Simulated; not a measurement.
# EuMg$_{2}$Sb$_{2}$: settings compared

Run with:

```bash
dft run input.yaml --threads 1 --pin off --max-ram 2560MiB --backend cpu --events-out ev --progress --plain --runs-dir out
```

Input:

```yaml
crystal:
  lattice:
    - [4.58905, 0.070537, -0.005538]
    - [-2.233438, 3.999892, -0.093169]
    - [-0.00911, -0.18225, 8.015355]
  atoms:
    - { symbol: Mg, position: [0.386559, 0.675695, 0.678818] }
    - { symbol: Mg, position: [0.656318, 0.338078, 0.403564] }
    - { symbol: Sb, position: [0.710587, 0.331139, 0.705884] }
    - { symbol: Sb, position: [0.297566, 0.68481, 0.285214] }
    - { symbol: Eu, position: [0.953953, 0.961843, 0.978962], spin: 6.9 }
kpoints:
  mp_grid: { grid: [5, 5, 3], shift: [0.5, 0.5, 0.0] }
magnetization:
  spin_polarized: true
scf:
  occupations: { method: fermi_dirac }
hamiltonian:
  pseudopotentials: { kind: paw }
  xc: pbe
basis:
  ecutwfc: 420
output:
  forces: true
  stress: true
  eigenvalues: true
```

Origin of the cell: a strained cell with displaced atoms, so it need not be a known compound.

The smearing width isn't typed, so it takes its default of 0.1 eV.

Output of this run (shortened):

```
SCF iter   1: F=—  HF=-25584.490257 eV  Δρ=2.88e-2  dr2=1.90e0  dr2_m=4.44e-1  M=6.901 μB ∫|m|=7.056 μB
SCF iter   2: F=—  HF=-25584.700425 eV  Δρ=1.92e-2  dr2=1.18e0  dr2_m=1.92e-1  M=6.905 μB ∫|m|=7.069 μB
SCF iter   3: F=—  HF=-25585.048010 eV  Δρ=1.14e-2  dr2=3.62e-1  dr2_m=4.39e-2  M=6.951 μB ∫|m|=7.175 μB
SCF iter   4: F=—  HF=-25585.262619 eV  Δρ=3.50e-3  dr2=1.01e-1  dr2_m=2.18e-3  M=6.975 μB ∫|m|=7.243 μB  defer=69
SCF iter   5: F=—  HF=-25585.300463 eV  Δρ=1.43e-3  dr2=1.76e-2  dr2_m=5.89e-4  M=6.986 μB ∫|m|=7.252 μB  defer=98
[… 5 lines left out …]
SCF iter  11: F=—  HF=-25585.302148 eV  Δρ=2.18e-5  dr2=1.70e-6  dr2_m=1.40e-7  M=6.981 μB ∫|m|=7.233 μB  defer=119
SCF iter  12: F=—  HF=-25585.302149 eV  Δρ=5.02e-6  dr2=2.60e-7  dr2_m=2.63e-9  M=6.981 μB ∫|m|=7.233 μB  defer=119
SCF iter  13: F=—  HF=-25585.302149 eV  Δρ=2.00e-6  dr2=4.99e-8  dr2_m=6.76e-10  M=6.981 μB ∫|m|=7.233 μB  defer=118
SCF iter  14: F=—  HF=-25585.302149 eV  Δρ=3.26e-6  dr2=2.91e-8  dr2_m=3.48e-9  M=6.981 μB ∫|m|=7.233 μB  defer=118
SCF iter  15: F=-25585.302149 eV  HF=-25585.302149 eV  Δρ=4.74e-6  dr2=3.18e-8  dr2_m=7.66e-9  M=6.981 μB ∫|m|=7.233 μB
SCF 1 converged in 15 iterations: F = -25585.302149 eV  dr2 = 3.18e-8
SCF converged after 15 iterations
Magnetization: 6.9809 μB (36.9904 up, 30.0096 down)
Absolute magnetization: 7.2349 μB (∫|ρ↑−ρ↓|, with the PAW one-centre terms)
Spin contamination: 0.0285 ħ² per cell (⟨S²⟩ above its minimum at these occupations)
Per-site moments (μB) at R_I (Å): [(0.005523, 1.090741), (-0.005275, 1.006057), (-0.017438, 1.006057), (-0.034151, 1.142154), (6.855146, 1.353801)]
Free energy (F): -25585.302149 eV
Harris-Foulkes:  -25585.302149 eV  (|F-HF|=3.26e-8)
Internal energy: -25585.251768 eV  (E = F + TS)
E sigma→0 (E₀):  -25585.276958 eV
Entropy (-TS):   -0.050381 eV (-10.076 meV/atom)
Fermi energy:    8.221879 eV
--- Per-component energies (eV) ---
  E_band       = -1105.680657
  E_kinetic    = 920.219715
  E_local      = -9052.117950  (includes V_loc(G=0)·N_el)
  E_nonlocal   = 1393.543633
  E_hartree    = 3689.004825
  E_xc         = -513.350456
  E_vxc        = -472.062341  (∫ρ·V_xc dr)
  E_paw        = -16127.253199  (= ΣΔE_a)
  E_vpaw       = -1273.264851  (= ΣTr[D̂ρ^β])
  E_aug_tail   = -0.000009  (compensation charges beyond the density's cutoff)
  E_ewald      = -5895.298328
  E_smearing   = -0.050381  (= −TS)
  Σ components = -25585.302149   (vs F -25585.302149, Δ=0.00e0)
--- Forces (eV/Å), atoms counted from 1 ---
  atom   1  Mg    -0.736295    -0.345401    -1.008163
  atom   2  Mg    -0.485350     0.241677    -3.076394
  atom   3  Sb     0.438654     0.061420     3.583311
  atom   4  Sb     0.423912    -0.329467    -0.912313
  atom   5  Eu     0.359081     0.371773     1.413578
  max |Σ_I F_I| component: 1.87e-5 eV/Å
--- Stress (GPa, compression-positive) ---
        3.146510       0.020145       1.039136
        0.020145       4.072631       1.230203
        1.039136       1.230203       4.683962
  P = ⅓ Tr σ = 3.9677 GPa (39.677 kbar)
```

The same input was run again with these changes:

1. `basis.ecutwfc` 420 → "400 eV"
2. `scf.lower_state_search` default → light; `scf.algorithm` default → direct_min
3. `scf.initial_density.chi_scale` default → 0.0
4. `hamiltonian.hubbard` default → { sites: [{ species: Sb, l: g, u_eff: 30.0 }] }; `scf.max_iter` default → 75

| run | end | SCF iterations | P (GPa) | max force component (eV/Å) | gap on mesh (eV) | moment (μB) | ΔE(σ→0) (meV/atom) |
| --- | --- | --- | --- | --- | --- | --- | --- |
| base | converged | 15 | 3.97 | 3.583 | none | 6.98 | 0 |
| 1 | converged | 15 | 3.97 | 3.584 | none | 6.98 | 0.45 |
| 2 | converged | 12 | 3.97 | 3.583 | none | 6.98 | 0.00 |
| 3 | converged | 15 | 3.97 | 3.583 | none | 6.98 | 0.00 |
| 4 | input refused | 0 | – | – | – | – | – |

Energies are compared only where functional, datasets, charge and starting cell are the same.

Caveats of the base run: f shells without a U or exact exchange are poorly placed; no spin-orbit coupling, though heavy elements are present; one start, so the magnetic state may not be the lowest; the k mesh is coarse if the cell is a metal.

Run 1: the cutoff lies below the datasets' advice.

The base run took 95 s of wall time on 1 CPU thread(s) of a shared host, from the program's own first density.
